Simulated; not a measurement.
# Calculated with an electronic-structure code: CoCl2, relaxation

Launch command:

```bash
dft run input.yaml --threads 2 --pin off --max-ram 4096MiB --backend cpu --events-out ev --progress --plain --runs-dir out
```

input.yaml:

```yaml
crystal:
  lattice:
    - [5.75412325, 0.0, 0.0]
    - [0.0, 5.75412325, 0.0]
    - [0.0, 0.0, 3.78248257]
  atoms:
    - { symbol: Co, position: [0.0, 0.0, 0.0], spin: 3.0 }
    - { symbol: Co, position: [0.5, 0.5, 0.5], spin: -3.0 }
    - { symbol: Cl, position: [0.304, 0.304, 0.0] }
    - { symbol: Cl, position: [0.696, 0.696, 0.0] }
    - { symbol: Cl, position: [0.804, 0.196, 0.5] }
    - { symbol: Cl, position: [0.196, 0.804, 0.5] }
kpoints:
  mp_grid: { grid: [4, 4, 6], shift: [0, 0, 0] }
magnetization:
  spin_polarized: true
scf:
  occupations: { method: fermi_dirac, width: 0.05 }
  lower_state_search: "off"
hamiltonian:
  pseudopotentials: { kind: paw }
  xc: pbe
basis:
  ecutwfc: 420
  fft_grid_basis: typed
relax:
  max_steps: 60
  cell: { p_target: 0.0 }
output:
  forces: true
  stress: true
  eigenvalues: true
  bader: true
  populations: true
  elf: true
  write_potential: true
  volumetric_format: npy
  dos:
    e_range: [-12, 8]
    de: 0.05
    projected: { site_lists: { Cl: [Cl], Co: [Co] } }
  write_density: true
checkpoint:
  read: saved_state
```

Origin of the cell: a known structure type with other elements, at an estimated volume, so it need not be a known compound.

The saved state is a converged single point of the same cell, with its larger moments on Co1 up, Co2 down.

Steps («new basis» is an SCF on plane waves selected anew at the same cell):

```
step  ΔF (meV/atom)  max force component (eV/Å)  P (GPa)  volume (Å³)  SCF iterations   step was
   1            0.0                       0.052    -2.49       125.24              14   accepted
   2           -8.0                       0.062    -1.02       121.51               9   accepted
   3           -9.7                       0.002     0.21       119.00               8   accepted
   4           -9.8                       0.013     0.06       119.36               7   accepted
   5           -9.8                       0.001     0.01       119.65               7   accepted
   6           -9.6                       0.001     0.01       119.65               8  new basis
```

Before:

Space group P4_2/mnm (No. 136); the run's cell has a = 5.754 Å, b = 5.754 Å, c = 3.782 Å, α = 90.00°, β = 90.00°, γ = 90.00°. Shortest distances: Cl–Co 2.47 Å, Cl–Cl 3.19 Å.

The relaxed structure.

Space group P4_2/mnm (No. 136); the run's cell has a = 5.717 Å, b = 5.717 Å, c = 3.661 Å, α = 90.00°, β = 90.00°, γ = 90.00°. Shortest distances: Cl–Co 2.42 Å, Cl–Cl 3.16 Å.

```xyz
6
Lattice="5.7169 0.0000 0.0000 0.0000 5.7169 0.0000 0.0000 0.0000 3.6609" Properties=species:S:1:pos:R:3 pbc="T T T"
Co    0.0000    0.0000    0.0000
Co    2.8584    2.8584    1.8305
Cl    1.7412    1.7412    0.0000
Cl    3.9757    3.9757    0.0000
Cl    4.5996    1.1172    1.8305
Cl    1.1172    4.5996    1.8305
```

* Free energy lowered by: 9.6 meV/atom
* Volume change: -4.46 %
* Final pressure: 0.01 GPa
* Relaxation steps listed: 6
* Formation energy (elements under the same functional, gases as molecules, uncorrected): -0.564 eV/atom
* Site moments at the end (small spheres, which read low): Co1 +2.4, Co2 -2.4 μB
* Total moment: 0.00 μB

Caveats: the relaxation held the start's symmetry, so the end may be a saddle point.

The run took 61 s on 2 threads of Intel(R) Xeon(R) Platinum 8375C CPU @ 2.90GHz (Ice Lake), with other jobs on the host, peak memory 0.61 GiB, from a saved density.
